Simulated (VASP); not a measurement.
# InP: G0W0 levels extrapolated to a complete basis

InP, F-43m (no. 216), 2 atoms in the cell. PBE, G0W0 extrapolated in the basis; PAW potentials In_d_GW, P_GW (PBE set).

GW scheme: G0W0; Iterations: 1; Response cutoff over orbital cutoff: 0.5; Orbital cutoffs (eV): (300 380 480); Frequency points: 48.

## Input

INCAR.step1:
```
PREC = Accurate
ENCUT = 300
ISMEAR = 0
SIGMA = 0.05
LASPH = T
LREAL = F
GGA = PE
ALGO = Normal
EDIFF = 1E-8
NELM = 150
LWAVE = T
LCHARG = F
```

INCAR.step2, as INCAR.step1 but for:
```
- ALGO = Normal
- NELM = 150
+ ALGO = Exact
+ NELM = 1
+ ISTART = 1
+ NBANDS = 609
+ LOPTICS = T
```

INCAR.step3:
```
PREC = Accurate
ENCUT = 300
ISMEAR = 0
SIGMA = 0.05
LASPH = T
LREAL = F
GGA = PE
ALGO = EVGW0
NBANDS = 612
NBANDSGW = 13
ENCUTGW = 150
NOMEGA = 48
PRECFOCK = Fast
ISTART = 1
LWAVE = F
LCHARG = F
NELMGW = 1
```

INCAR.step4:
```
PREC = Accurate
ENCUT = 380
ISMEAR = 0
SIGMA = 0.05
LASPH = T
LREAL = F
GGA = PE
ALGO = Normal
EDIFF = 1E-8
NELM = 150
LWAVE = T
LCHARG = F
```

INCAR.step5, as INCAR.step4 but for:
```
- ALGO = Normal
- NELM = 150
+ ALGO = Exact
+ NELM = 1
+ ISTART = 1
+ NBANDS = 869
+ LOPTICS = T
```

INCAR.step6:
```
PREC = Accurate
ENCUT = 380
ISMEAR = 0
SIGMA = 0.05
LASPH = T
LREAL = F
GGA = PE
ALGO = EVGW0
NBANDS = 872
NBANDSGW = 13
ENCUTGW = 190
NOMEGA = 48
PRECFOCK = Fast
ISTART = 1
LWAVE = F
LCHARG = F
NELMGW = 1
```

INCAR.step7:
```
PREC = Accurate
ENCUT = 480
ISMEAR = 0
SIGMA = 0.05
LASPH = T
LREAL = F
GGA = PE
ALGO = Normal
EDIFF = 1E-8
NELM = 150
LWAVE = T
LCHARG = F
```

INCAR.step8, as INCAR.step7 but for:
```
- ALGO = Normal
- NELM = 150
+ ALGO = Exact
+ NELM = 1
+ ISTART = 1
+ NBANDS = 1243
+ LOPTICS = T
```

INCAR.step9:
```
PREC = Accurate
ENCUT = 480
ISMEAR = 0
SIGMA = 0.05
LASPH = T
LREAL = F
GGA = PE
ALGO = EVGW0
NBANDS = 1244
NBANDSGW = 13
ENCUTGW = 240
NOMEGA = 48
PRECFOCK = Fast
ISTART = 1
LWAVE = F
LCHARG = F
NELMGW = 1
```

KPOINTS:
```
k-points
0
Gamma
  2 2 2
```

POSCAR:
```
InP
1.0
    0.0000000000      2.9305000000      2.9305000000
    2.9305000000      0.0000000000      2.9305000000
    2.9305000000      2.9305000000      0.0000000000
In P
1 1
Direct
    0.0000000000      0.0000000000      0.0000000000
    0.7500000000      0.7500000000      0.7500000000
```

Commands (each step's output is kept before the next begins):
```
cat potpaw_PBE.64/In_d_GW/POTCAR potpaw_PBE.64/P_GW/POTCAR > POTCAR
cp INCAR.step1 INCAR
mpirun -np 4 vasp_std > vasp.out
cp INCAR.step2 INCAR
mpirun -np 4 vasp_std > vasp.out
cp INCAR.step3 INCAR
mpirun -np 4 vasp_std > vasp.out
rm WAVECAR CHG WAVEDER
cp INCAR.step4 INCAR
mpirun -np 4 vasp_std > vasp.out
cp INCAR.step5 INCAR
mpirun -np 4 vasp_std > vasp.out
cp INCAR.step6 INCAR
mpirun -np 4 vasp_std > vasp.out
rm WAVECAR CHG WAVEDER
cp INCAR.step7 INCAR
mpirun -np 4 vasp_std > vasp.out
cp INCAR.step8 INCAR
mpirun -np 4 vasp_std > vasp.out
cp INCAR.step9 INCAR
mpirun -np 4 vasp_std > vasp.out
```

## Result

- Gap on the mesh, extrapolated (eV): 1.18
- Gap at the zone centre, extrapolated (eV): 1.18
- Shift of the valence top, extrapolated (eV): -0.90
- Shift of the conduction bottom, extrapolated (eV): -0.34
- Largest miss of the line in the mesh gap (eV): 0.002

Levels against the basis:

| orbital cutoff (eV) | plane waves | bands | gap (eV) | gap at the zone centre (eV) | shift of the valence top (eV) | shift of the conduction bottom (eV) |
|---|---|---|---|---|---|---|
| 300 | 609 | 612 | 1.142 | 1.142 | -0.631 | -0.090 |
| 380 | 869 | 872 | 1.151 | 1.151 | -0.714 | -0.168 |
| 480 | 1243 | 1244 | 1.163 | 1.163 | -0.770 | -0.214 |

Limits: spin-orbit coupling is left out, which changes the gap somewhat with In; only the basis is extrapolated; the 2 × 2 × 2 mesh is far from converged.

VASP 6.6.1 took 67 s on 4 cores (Intel Xeon 6975P-C (Granite Rapids)), a shared host.
